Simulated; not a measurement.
Computed with DFT PBE, scalar-relativistic, plane waves, PAW. Cutoff 420 eV, Γ-centred meshes of about 0.25 Å⁻¹ or finer for metals and 0.3 Å⁻¹ for insulators (2π included), Gaussian smearing. No spin polarisation.

Relaxed structures of SrTa2O5, with energies over the first row. Coordination counts O atoms around Sr and Ta (those within 1.25 times the shortest such distance or 1.15 times the sum of covalent radii, 1.27 where that leaves under three; a plus sign parts nearer from farther groups).

```
#    form                       sites  V (Å³/atom)  coordination  ΔE (meV/atom)
1  P4/mmm      Sr 1a; Ta 2h; O 1c, 4i         14.3   Sr 12, Ta 5              0
2    Cmcm  Sr 4c; Ta 8f; O 8f, 8f, 4c         14.7  Sr 6, Ta 5+1             21
```

A further structure, relaxed alike:

```cif
data_structure
_symmetry_space_group_name_H-M 'Cmmm'
_symmetry_Int_Tables_number 65
_cell_length_a 4.1358
_cell_length_b 12.2890
_cell_length_c 3.9752
_cell_angle_alpha 90.000
_cell_angle_beta 90.000
_cell_angle_gamma 90.000
_cell_volume 202.04
loop_
_atom_site_label
_atom_site_type_symbol
_atom_site_symmetry_multiplicity
_atom_site_Wyckoff_symbol
_atom_site_fract_x
_atom_site_fract_y
_atom_site_fract_z
_atom_site_occupancy
Sr1 Sr 2 b 0.50000 0.00000 0.00000 1
Ta1 Ta 4 j 0.50000 0.33425 0.50000 1
O1 O 4 i 0.50000 0.34250 0.00000 1
O2 O 2 d 0.00000 0.00000 0.50000 1
O3 O 4 j 0.50000 0.15652 0.50000 1
```

Q: Place it among the others.

A: It is the lowest, 169 meV/atom below row 1, with space group Cmmm (No. 65) and 12.6 Å³/atom. Counting O atoms around Sr and Ta, this cell has Sr 12, Ta 6 and row 1 has Sr 12, Ta 5. Sr has 12 O at 2.77–2.87 Å and 8 Ta at 3.52 Å; Ta is surrounded by 6 O at 1.99–2.18 Å, 2 Ta at 2.93 Å and 4 Sr at 3.52 Å; O on a site of symmetry m2m has 2 Ta at 1.99 Å, 6 O at 2.77–2.87 Å and 2 Sr at 2.83 Å; O on a site of symmetry mmm is surrounded by 2 Ta at 2.04 Å, 8 O at 2.77–2.82 Å and 4 Sr at 2.87 Å; 1 more site not described.

For metals, differences of a few meV/atom aren't resolved. Spin–orbit coupling, which can matter for Ta, is left out. Trial moments fell under 0.15 μB along the way in Cmmm and P4/mmm; another start might hold them. With atoms moved at random, the further cell came back. Row 1 and row 2 had no clear such test and can be saddle points. Some types were kept out of the candidates beforehand, so the set may lack a known form.

Wall-clock times, where recorded: PBE single point (4 runs, 8 atoms), 22 to 25 s each on one thread; PBE cell relaxation (3 runs, 8 to 16 atoms), 77 s to 15 min each on one thread; PBE phonon run, 39 min on 3 threads. They ran on Arm Neoverse V1. Launch command of the longest: `dft run input.yaml --threads 3 --pin off --max-ram 7680MiB --backend cpu --events-out ev --progress --plain --runs-dir out`. Each time covers all that its run computed. The hosts were shared, so the times are rough. The program was a development build.
